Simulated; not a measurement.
Computed with an electronic-structure code (plane waves, PAW, 600 eV cutoff): PBEsol, scalar-relativistic, no spin polarisation, Γ-centred 10×10×10 mesh, 0.05 eV Gaussian smearing. The datasets are the program's generated set soft_2.

A compound XN has these computed properties.

```json
{
  "Space group": "F-43m (No. 216)",
  "Conventional cell": "a = 5.768 Å, b = 5.768 Å, c = 5.768 Å, α = 90.00°, β = 90.00°, γ = 90.00°",
  "Volume": "23.99 Å³/atom",
  "Band gap": "0.08 eV (close to the smearing width)",
  "Smallest direct gap": "2.13 eV",
  "f electrons (orthogonalised atomic orbitals)": "X 0.50",
  "Formation energy from the elements (0 K, uncorrected)": "-1.09 eV/atom",
  "Bulk modulus (Birch–Murnaghan)": "80 GPa",
  "Pressure derivative B0′": "3.6"
}
```

Sites: X on 4a, N on 4d.

**Question.** Which element is X?
A. Pa
B. Ac
C. Fr
D. Th

**Answer.** B. X is Ac, so the compound is AcN.

The structure was built from a prototype; whether the compound forms in it isn't claimed.

Scalar-relativistic only: spin–orbit splittings of the heavy atoms' levels are missing.

Run times: 5 of the runs behind this (PBEsol single point; inputs of 2 atoms) needed 2.5 to 12 s of wall time each (median 2.6 s), on 4 threads of Arm Neoverse V1. The hosts were shared with other jobs. The program was a development build.
